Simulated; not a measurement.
# 72-atom supercell of alpha-quartz SiO2 with displaced atoms

How much do forces and the gap depend on the functional when the atoms are displaced? Levels: PBEsol and PBE0.

Method: density functional theory, PAW datasets, plane waves.

## 1. The system as built

72 atoms (24 Si, 48 O); a = 9.902 Å, b = 9.902 Å, c = 10.886 Å, α = 90.00°, β = 90.00°, γ = 120.00°. All atoms were shaken off their sites by about 0.08 Å along each axis.

Plan of the steps: (2) PBEsol single point at the single k point (¼, ¼, ¼), on 1 × NVIDIA GB300 with 8 threads of Arm Neoverse-V2; (3) PBE0 single point at the single k point (¼, ¼, ¼), on 1 × NVIDIA GB300 with 8 threads of Arm Neoverse-V2.

## 2. PBEsol single point

Contents of in.yaml:

```yaml
crystal:
  lattice:
    - [9.901639, 0.000000, 0.000000]
    - [-4.950819, 8.575071, 0.000000]
    - [0.000000, 0.000000, 10.885880]
  atoms:
    - { symbol: Si, position: [0.223353, 0.991960, 0.171826] }
    - { symbol: Si, position: [0.229956, 0.999964, 0.654075] }
    - { symbol: Si, position: [0.241902, 0.500556, 0.169442] }
    - { symbol: Si, position: [0.240740, 0.513827, 0.666408] }
    - { symbol: Si, position: [0.749808, 0.011684, 0.176037] }
    - { symbol: Si, position: [0.730824, 0.998672, 0.676168] }
    - { symbol: Si, position: [0.734701, 0.516688, 0.172420] }
    - { symbol: Si, position: [0.733676, 0.497128, 0.670205] }
    - { symbol: Si, position: [0.012523, 0.253805, 0.340103] }
    - { symbol: Si, position: [0.015886, 0.245180, 0.832540] }
    - { symbol: Si, position: [0.003421, 0.733774, 0.346097] }
    - { symbol: Si, position: [0.006458, 0.736096, 0.827153] }
    - { symbol: Si, position: [0.498453, 0.241774, 0.330121] }
    - { symbol: Si, position: [0.512359, 0.247873, 0.832193] }
    - { symbol: Si, position: [0.496456, 0.741713, 0.324498] }
    - { symbol: Si, position: [0.489442, 0.729270, 0.829102] }
    - { symbol: Si, position: [0.247662, 0.250055, 0.991951] }
    - { symbol: Si, position: [0.246316, 0.266394, 0.503161] }
    - { symbol: Si, position: [0.258772, 0.780530, 0.989937] }
    - { symbol: Si, position: [0.266389, 0.768557, 0.491621] }
    - { symbol: Si, position: [0.767445, 0.278882, 0.995419] }
    - { symbol: Si, position: [0.767104, 0.256490, 0.494269] }
    - { symbol: Si, position: [0.782482, 0.758050, 0.006468] }
    - { symbol: Si, position: [0.761421, 0.766458, 0.504613] }
    - { symbol: O, position: [0.195432, 0.134405, 0.096839] }
    - { symbol: O, position: [0.210096, 0.132276, 0.605687] }
    - { symbol: O, position: [0.201910, 0.640179, 0.112011] }
    - { symbol: O, position: [0.218615, 0.641756, 0.602058] }
    - { symbol: O, position: [0.706717, 0.131778, 0.099737] }
    - { symbol: O, position: [0.699312, 0.137662, 0.610837] }
    - { symbol: O, position: [0.688161, 0.625491, 0.109479] }
    - { symbol: O, position: [0.716103, 0.646925, 0.614417] }
    - { symbol: O, position: [0.366593, 0.072293, 0.264015] }
    - { symbol: O, position: [0.370908, 0.066987, 0.771702] }
    - { symbol: O, position: [0.369880, 0.567464, 0.272871] }
    - { symbol: O, position: [0.370472, 0.574162, 0.772900] }
    - { symbol: O, position: [0.861671, 0.071044, 0.274535] }
    - { symbol: O, position: [0.864479, 0.075359, 0.773939] }
    - { symbol: O, position: [0.853439, 0.566415, 0.268254] }
    - { symbol: O, position: [0.858781, 0.554679, 0.777434] }
    - { symbol: O, position: [0.420031, 0.297617, 0.438702] }
    - { symbol: O, position: [0.404322, 0.260115, 0.944169] }
    - { symbol: O, position: [0.425073, 0.779154, 0.437643] }
    - { symbol: O, position: [0.439409, 0.792316, 0.936150] }
    - { symbol: O, position: [0.934423, 0.287036, 0.437914] }
    - { symbol: O, position: [0.923941, 0.305200, 0.948636] }
    - { symbol: O, position: [0.918714, 0.782689, 0.437640] }
    - { symbol: O, position: [0.930092, 0.795271, 0.945717] }
    - { symbol: O, position: [0.123341, 0.191711, 0.385953] }
    - { symbol: O, position: [0.132207, 0.214994, 0.908190] }
    - { symbol: O, position: [0.135852, 0.711139, 0.386853] }
    - { symbol: O, position: [0.136004, 0.702424, 0.885730] }
    - { symbol: O, position: [0.627378, 0.189799, 0.399714] }
    - { symbol: O, position: [0.647318, 0.212114, 0.905434] }
    - { symbol: O, position: [0.651521, 0.709786, 0.393779] }
    - { symbol: O, position: [0.636730, 0.717002, 0.892705] }
    - { symbol: O, position: [0.073383, 0.362231, 0.220240] }
    - { symbol: O, position: [0.058358, 0.362586, 0.732335] }
    - { symbol: O, position: [0.089967, 0.886460, 0.219158] }
    - { symbol: O, position: [0.080329, 0.857941, 0.713350] }
    - { symbol: O, position: [0.563403, 0.365501, 0.232072] }
    - { symbol: O, position: [0.571328, 0.371964, 0.727411] }
    - { symbol: O, position: [0.559416, 0.864253, 0.226218] }
    - { symbol: O, position: [0.585767, 0.878652, 0.728617] }
    - { symbol: O, position: [0.289944, 0.419207, 0.058163] }
    - { symbol: O, position: [0.275230, 0.428878, 0.544259] }
    - { symbol: O, position: [0.294602, 0.924122, 0.063703] }
    - { symbol: O, position: [0.298249, 0.927873, 0.556852] }
    - { symbol: O, position: [0.807261, 0.436283, 0.059388] }
    - { symbol: O, position: [0.796360, 0.421185, 0.568219] }
    - { symbol: O, position: [0.792273, 0.925078, 0.067373] }
    - { symbol: O, position: [0.804165, 0.940982, 0.553558] }
  symmetry: { detect: false }
kpoints:
  mp_grid: { grid: [1, 1, 1], shift: [0.25, 0.25, 0.25] }
hamiltonian:
  xc: pbesol
scf:
  occupations: { method: fermi_dirac, width: 0.01 }
output:
  forces: true
  eigenvalues: true
  stress: true
  populations: true
  eigenstates: { kpoints: [[0.25, 0.25, 0.25]], e_range: [-6.0, 6.0], localisation: true }
```

## 3. PBE0 single point

Changes to in.yaml since step 2:

```diff
@@ -82,3 +82,3 @@
 hamiltonian:
-  xc: pbesol
+  xc: pbe0
 scf:
@@ -88,3 +88,2 @@
   eigenvalues: true
-  stress: true
   populations: true
```

Q: Predict the outcome of this session. Wanted: for each run, top filled to lowest empty; pressure; force change.

The runs gave:

| level | time | top filled to lowest empty (eV) | pressure (GPa) | force change (eV/Å rms) |
| --- | --- | --- | --- | --- |
| PBEsol | 3.6 s (GPU) | 4.43 | 6.66 | 0 |
| PBE0 | 18 s (GPU) | 7.06 | - | 0.166 |

**In words.** At the same k points, PBEsol gives a spacing 2.63 eV smaller than the 7.06 eV of PBE0. The PBE0 single point took about 4.9 times as long as the PBEsol one on the same kind of device. PBE0 forces are 1 % stiffer than those of PBEsol by the slope, and differ by 0.17 eV/Å rms. With one k point the spacing samples only the states that fold onto it, so it can exceed the gap over the zone.
